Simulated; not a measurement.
The elements of this relaxed trial crystal are hidden behind letters.

```
lattice vectors (Å)
   3.8700    0.0000    0.0000
   0.0000    3.8700    0.0000
   0.0000    0.0000   11.2205
fractional positions
X 0.0000 0.0000 0.7656
X 0.0000 0.0000 0.2344
X 0.5000 0.5000 0.5000
Z 0.5000 0.5000 0.0000
Q 0.5000 0.0000 0.1001
Q 0.0000 0.5000 0.3670
Q 0.5000 0.0000 0.6330
Q 0.0000 0.5000 0.8999
```

These are results of DFT PBE, scalar-relativistic, plane waves, PAW, not measurements. Cutoff 420 eV, Γ-centred 10×10×4 mesh (8-atom cell), Gaussian smearing of 0.02 eV, no spin polarisation.

* Space group: P-4m2 (No. 115)
* Conventional cell: a = 3.870 Å, c = 11.220 Å
* Volume per atom: 21.01 Å³
* Density: 5.14 g/cm³
* Energy over the elements: −0.133 eV/atom
* Gap on the 10×10×4 mesh of the 8-atom cell: 0.36 eV

Energies are uncorrected and count from the elements' standard states at the same level.

**Question.** X is a p-block element of period 4, Z is a p-block element of period 2 and Q is a p-block element of period 4. Which elements are they?

**Answer.** X = Ga, Z = B, Q = As, so the formula is Ga3BAs4. Density times volume gives a mean mass of 5.14 × 21.01/1.6605 = 65.0 u per atom, and this set has 65.0 u. Around Ga on a site of symmetry 2mm lie 4 As at 2.44–2.45 Å; around B lie 4 As at 2.24 Å; As on its first site is surrounded by 2 B at 2.24 Å and 2 Ga at 2.45 Å; 2 more sites not described. Other sets within the hints have nearly the same mass, so mass alone doesn't settle it; this one was computed.

Kohn–Sham gaps at this level usually fall short of measured ones. Symmetry constrained the relaxation, so the result can be a saddle point. Another cell of Ga3BAs4 relaxed alike, in P-43m, lies 23 meV/atom lower, so this cell isn't the stable form at this level.

Wall times with 8 atoms in the input, where recorded: PBE single point, 4.9 s; PBE cell relaxation (3 runs), 28 s to 2.6 min each. They ran on one thread of Intel Xeon 6975P-C (Granite Rapids). Launch command: `dft run input.yaml --threads 1 --pin off --max-ram 2560MiB --backend cpu --events-out ev --progress --plain --runs-dir out`. Each time covers all that its run computed. The hosts were shared, and the program was a development build.
